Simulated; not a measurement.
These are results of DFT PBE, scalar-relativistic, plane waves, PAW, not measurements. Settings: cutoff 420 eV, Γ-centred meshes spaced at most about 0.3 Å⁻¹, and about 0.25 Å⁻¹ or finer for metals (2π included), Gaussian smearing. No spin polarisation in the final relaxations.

These are static total energies at zero pressure.

Compare these two cells of TaHBr2, each relaxed at this level.

1.

```yaml
crystal:
  lattice:
    - [5.22043, 0.00000, 0.00000]
    - [0.00000, 5.22043, 0.00000]
    - [0.00000, 0.00000, 8.35462]
  atoms:
    - { symbol: Ta, position: [0.00000, 0.50000, 0.93543] }
    - { symbol: Ta, position: [0.50000, 0.00000, 0.06457] }
    - { symbol: H, position: [0.50000, 0.00000, 0.84721] }
    - { symbol: H, position: [0.00000, 0.50000, 0.15279] }
    - { symbol: Br, position: [0.00000, 0.50000, 0.63885] }
    - { symbol: Br, position: [0.50000, 0.00000, 0.36115] }
    - { symbol: Br, position: [0.50000, 0.50000, 0.00000] }
    - { symbol: Br, position: [0.00000, 0.00000, 0.00000] }
```

2.

```yaml
crystal:
  lattice:
    - [3.27764, 0.00000, 0.00000]
    - [-1.63882, 2.83852, 0.00000]
    - [0.00000, 0.00000, 7.35518]
  atoms:
    - { symbol: Ta, position: [0.00000, 0.00000, 0.00000] }
    - { symbol: H, position: [0.00000, 0.00000, 0.50000] }
    - { symbol: Br, position: [0.33333, 0.66667, 0.25895] }
    - { symbol: Br, position: [0.66667, 0.33333, 0.74105] }
```

Question: Which form is favoured at zero pressure, and by what margin per atom?

Answer: Cell 1 is lower, by 45 meV/atom. Cell 1 has space group P4/nmm (No. 129), 28.5 Å³/atom and no gap on its mesh; cell 2 has space group P-3m1 (No. 164), 17.1 Å³/atom and no gap. Even the lower one lies +0.19 eV/atom against the reference forms of the elements (uncorrected), so neither is stable at this level. In cell 1, Ta has 1 H at 1.82 Å, 1 Br at 2.48 Å and 4 Br at 2.67 Å; H has 1 Ta at 1.82 Å and 4 Br at 2.91 Å; Br on a site of symmetry 4mm is surrounded by 1 Ta at 2.48 Å; 1 more site not described. In cell 2, Ta is surrounded by 6 Br at 2.68 Å; H is surrounded by 6 Br at 2.59 Å (long against covalent radii, as for large ions); Br is surrounded by 3 H at 2.59 Å, 3 Ta at 2.68 Å and 6 Br at 3.28 Å. Both come from invented guesses. A third cell relaxed alike, in Cm, lies 84 meV/atom below the lower of the two.

No dispersion correction is applied, so the spacing and binding between layers, chains or molecules are poorly described (P4/nmm), and this can change margins and order among such cells. Spin–orbit coupling, which can matter for Ta, is left out. The zero gap of P-3m1 may come from the functional, which often closes small gaps, or the cell may be a true semimetal. With hydrogen, zero-point motion can shift such differences by 10 meV/atom or more. A magnetic state wasn't ruled out in cells without spin, among them P4/nmm. Cells relaxed within their symmetry can be saddle points.

Timing: 3 of the runs behind this (PBE cell relaxation; inputs of 4 to 8 atoms) took 67 s to 11 min of wall time each, on one thread of Arm Neoverse V1. Launch command: `dft run input.yaml --threads 1 --pin off --max-ram 2560MiB --backend cpu --events-out ev --progress --plain --runs-dir out`. The hosts were shared with other jobs. The program was a development build.
